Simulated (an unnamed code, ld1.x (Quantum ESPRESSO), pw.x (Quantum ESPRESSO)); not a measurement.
# Equation-of-state test of one TM potential (aluminium (Al))

ld1.x (Quantum ESPRESSO) 7.5 input, shortened:

```
&input
   title='Al', zed=13., rel=1, dft='PW', iswitch=3,
   config='[Ne] 3s2 3p1 3d-2'
 /
 &inputp
   pseudotype=2, tm=.true., lloc=1,
   nlcc=.true., new_core_ps=.true., rcore=1.50
 /
3
3S  1  0   2.00   0.00  2.15  2.15  0.0
3D  3  2  -2.00  -0.10  2.90  2.90  0.0
3P  2  1   1.00   0.00  2.70  2.70  0.0
 &test
   configts(1)='3s2 3p1'
 /
```

Atomic tests: cutoffs needed: 10 Ry and 25 Ry (the cutoffs (Ry, on a coarse ladder) from which the occupation-weighted sum of valence levels, in a spherical-Bessel basis at the reference potential, stays within 10 and 1 mRy of its value at 400 Ry); ghost test: no extra level below or beside the all-electron valence levels (s, d, p, f tested) (spherical-Bessel basis up to 400 Ry, 20 bohr box); largest excitation error: -12 meV (all-electron minus pseudo) for 3s0 3p3, out of 7 test configurations.

Crystal test: bcc Al in pw.x 7.5, no spin, 14³ k-points, Fermi–Dirac smearing 0.01 Ry, cutoffs 50/200 Ry. The reference is all-electron LAPW (unnamed code) with the same functional, mesh and smearing; V0 and B0 come from Birch–Murnaghan fits to the pressures at five volumes. Errors are pseudo minus all-electron; Δ is the rms difference of the E(V) curves that follow from these fits, minima aligned, over ±6 % about the mean V0. Mesh and smearing are coarse, so the numbers serve the comparison and aren't converged zero-temperature values; the lattice is a test structure that the element need not adopt.

```csv
V (Å³/atom),P all-electron (GPa),P pseudo (GPa)
15.411,4.35,3.86
15.816,2.08,1.64
16.222,0.10,-0.29
16.628,-1.63,-1.98
17.033,-3.14,-3.46
```

All-electron: a0 = 3.191 Å (V0 = 16.24 Å³/atom), B0 = 73.6 GPa.

Pseudopotential: mean pressure error (GPa): -0.40; a0 (Å): 3.185; a0 error (%): -0.18; B0 error (%): -0.1; Δ (meV/atom): 1.4. The largest radius (2.90 bohr) exceeds half the bond length (2.61 bohr), so the spheres overlap, which is one possible source of error among others.

Problem. At the middle volume, how do free energy and pressure move when the wave cutoff is lowered (ecutrho kept at four times it)?

Solution.

```csv
cutoff (Ry),shift of F (meV/atom),shift of P (GPa)
22,+15.3,-0.49
30,+1.6,-0.07
40,+0.8,+0.01
```

The run at the middle volume (104 k-points, 6 iterations) took about 5.7 s on one core of a shared host (Intel(R) Xeon(R) Platinum 8375C CPU @ 2.90GHz, 96 threads, 744 GiB, load 43).
